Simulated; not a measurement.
Structure optimisation: beryllium, bcc

Level of theory: DFT, revPBE, plane waves (420 eV) with PAW, scalar-relativistic. (PAW data from PBE, frozen cores regenerated.)

k-point mesh 17×17×17, Fermi-Dirac smearing 0.1 eV, no spin polarisation. Cell and atoms relax.

Starting structure:

```xyz
1
Lattice="-1.2658 1.2658 1.2658 1.2658 -1.2658 1.2658 1.2658 1.2658 -1.2658" Properties=species:S:1:pos:R:3 pbc="T T T"
Be    0.0000    0.0000    0.0000
```

The pressure at the start is -1.6 GPa. By how much does the volume change?

From 8.11 to 8.00 Å³ per atom, -1.4 %. The final cell has a = 2.520 Å.

How much energy does the relaxation gain?

0.5 meV per atom.

Path of the relaxation (the plane waves are chosen anew near the end, which can shift the energy a little):

| step | E − E(final) (meV/atom) | V (Å³/atom) | P (GPa) | max force (eV/Å) |
| --- | --- | --- | --- | --- |
| 0 | 0.54 | 8.113 | -1.56 | 0.000 |
| 1 | 0.09 | 8.052 | -0.71 | 0.000 |
| 2 | -0.03 | 8.002 | 0.01 | 0.000 |
| 3 | 0.00 | 8.002 | 0.01 | 0.000 |

Time and hardware: the revPBE relaxation behind this needed 1.4 s of wall time on 2 threads of Arm Neoverse V1. The host was shared with other jobs. The program was a development build.
